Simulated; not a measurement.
Here is an unrelaxed guess for Hf3ZrTe8.

```cif
data_structure
_symmetry_space_group_name_H-M 'P-3m1'
_symmetry_Int_Tables_number 164
_cell_length_a 3.8816
_cell_length_b 3.8816
_cell_length_c 27.0050
_cell_angle_alpha 90.000
_cell_angle_beta 90.000
_cell_angle_gamma 120.000
_cell_volume 352.37
loop_
_atom_site_label
_atom_site_type_symbol
_atom_site_symmetry_multiplicity
_atom_site_Wyckoff_symbol
_atom_site_fract_x
_atom_site_fract_y
_atom_site_fract_z
_atom_site_occupancy
Zr1 Zr 1 a 0.00000 0.00000 0.00000 1
Hf1 Hf 2 c 0.00000 0.00000 0.25000 1
Hf2 Hf 1 b 0.00000 0.00000 0.50000 1
Te1 Te 2 d 0.66667 0.33333 0.18670 1
Te2 Te 2 d 0.66667 0.33333 0.43670 1
Te3 Te 2 d 0.66667 0.33333 0.68670 1
Te4 Te 2 d 0.66667 0.33333 0.93670 1
```

Method: DFT PBE, scalar-relativistic, plane waves, PAW. Plane waves to 420 eV, a k mesh through Γ of 6×6×1 on the computed 12-atom cell and Gaussian smearing (0.10 eV); no spin polarisation.

Energies over the elements count from the elements' standard structures at the same level, with no fitted energy shifts.

Question: Estimate its pressure, forces and energy as it stands.

Answer: The pressure is 6.2 GPa (the mean over three directions, positive in compression), the largest force is 1.23 eV/Å, and the energy is −0.79 eV/atom against the elements. The shortest distance is 2.82 Å.

Question: How much does it gain on relaxing, and where does it end?

Answer: Relaxing gains under 0.1 eV/atom (the start's value is from the coarse mesh, so the gain is rough) in 10 ionic steps and ends at −0.84 eV/atom on the finer mesh. The symmetry stays P-3m1 (No. 164). The volume per atom grows by 11.3 %, from 29.4 to 32.7 Å³. The shortest distance goes from 2.82 Å (Hf–Te and Zr–Te) to 2.90 Å (Hf–Te). Conventional cell: a = 3.977 Å, c = 28.638 Å. Zr has 6 Te at 2.92 Å; Hf on a site of symmetry 3m is surrounded by 6 Te at 2.90 Å; Te on its first site is surrounded by 3 Hf at 2.90 Å; 4 more sites not described.

The last run used a 12×12×2 mesh (in the run's order of axes) for its 12-atom cell and Gaussian smearing of 0.10 eV. Weakly bound directions are ill-defined at this level, which has no dispersion term. Spin–orbit coupling, which can matter for Hf and Te, is left out. The reference form of Te is held partly by dispersion forces, which this level lacks. The relaxation can't lower the symmetry of the start. Symmetry constrained the relaxation, so the result can be a saddle point.

Wall-clock times with 12 atoms in the input, where recorded: PBE single point (2 runs), 22 s to 1.8 min each; PBE cell relaxation (2 runs), 2.5 to 13 min each. They ran on one thread of Arm Neoverse V2. Launch command: `dft run input.yaml --threads 1 --pin off --max-ram 2560MiB --backend cpu --events-out ev --progress --plain --runs-dir out`. The times give a sense of scale, and aren't a controlled comparison. The hosts were shared with other jobs. The program was a development build.
